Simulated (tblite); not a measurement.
# How the settings of tblite move a run on Mg$_{2}$Si

Simulated with tblite 0.8.0. This is a test of settings. The cell was built from a prototype and was relaxed with r2SCAN in plane waves (unnamed code). Not every such cell is a known phase. All runs are without spin polarisation.

The symmetry is Fm-3m (No. 225, cubic); conventional cell a = 6.338 Å, 21.22 Å³ an atom. Si is surrounded by 8 Mg at 2.74 Å; Mg is surrounded by 4 Si at 2.74 Å.

The base run uses GFN1-xTB on a cluster of 96 atoms.

```python
import json
from ase import Atoms
from ase.build import make_supercell
from ase.units import Bohr, GPa, Hartree
from tblite.interface import Calculator

atoms = Atoms(['Si', 'Mg', 'Mg'],
              cell=[[0.0, 3.16896319, 3.16896319], [3.16896319, 0.0, 3.16896319], [3.16896319, 3.16896319, 0.0]],
              scaled_positions=[[0.0, 0.0, 0.0], [0.25, 0.25, 0.25], [0.75, 0.75, 0.75]],
              pbc=True)
cluster = make_supercell(atoms, [[-2, 2, 2], [2, -2, 2], [2, 2, -2]])
calc = Calculator('GFN1-xTB', cluster.numbers, cluster.positions / Bohr, lattice=cluster.cell[:] / Bohr, periodic=cluster.pbc)
calc.set('temperature', 0.02 / Hartree)
calc.set('max-iter', 150)
res = calc.singlepoint()
levels = res.get('orbital-energies') * Hartree
nv = round(res.get('orbital-occupations').sum() / 2)
cells = len(cluster) // len(atoms)
out = {'energy_per_cell': res.get('energy') * Hartree / cells, 'homo': levels[nv - 1], 'lumo': levels[nv],
       'stress': (-res.get('virial') * Hartree / cluster.get_volume() / GPa).tolist(), 'charges': res.get('charges')[:len(atoms)].tolist(), 'electrons': 2 * nv / cells}
json.dump(out, open('results.json', 'w'))
for key, value in out.items():
    print(key, value)
```

Command: `python run.py`. It took 11 s on 1 thread of Arm Neoverse N1 (shared host), peak memory 0.13 GiB.

It converged with no gap at the points read and a pressure of 13.28 GPa (positive in compression). xTB was fitted to molecules, so gaps, charges and pressures of solids can be far off.

Each further run moved one setting: mixer-damping (damping of the charge mixer); temperature (electronic temperature in eV); accuracy (scale of the thresholds); max-iter (limit on cycles); cluster (size of the cluster in conventional cells). Changes are from the base run, which isn't itself converged in every setting; energies of another Hamiltonian, functional, basis or charge aren't compared, and those at a high electronic temperature are mostly its entropy term.

| setting | how it ended | gap change (eV) | energy change (meV/atom) | pressure change (GPa) | time (s) |
| --- | --- | --- | --- | --- | --- |
| mixer-damping = 0.1 | converged | 0.00 | 0.0 | 0.00 | 11 |
| temperature = 0.1 | converged | 0.00 | -20.2 | 0.09 | 9.9 |
| accuracy = 0.01 | converged | 0.00 | 0.0 | 0.00 | 12 |
| max-iter = 5 (poor on purpose) | not converged | – | – | – | 8.5 |
| cluster = 1x1x1 (poor on purpose) | converged | 1.90 | 149.1 | -5.03 | 1.8 |

mixer-damping = 0.1 changes nothing that matters here. accuracy = 0.01 changes nothing that matters here. With max-iter = 5 the cycle ended unconverged.

The end of the log, shortened, for max-iter = 5:

```
------------------------------------------------------------
  cycle        total energy    energy error   density error
------------------------------------------------------------
      1     -103.2999832090  -1.0292182E+02   7.9012242E-01
      2     -104.0704579700  -7.7047476E-01   3.7719158E-01
      3     -104.1368239786  -6.6366009E-02   1.7658428E-01
      4     -104.1257370750   1.1086904E-02   3.2231614E-02
      5     -104.0184673294   1.0726975E-01   6.0803098E-02
------------------------------------------------------------
 total:                                   7.448 sec
tblite.exceptions.TBLiteRuntimeError: SCF not converged in 5 cycles
```
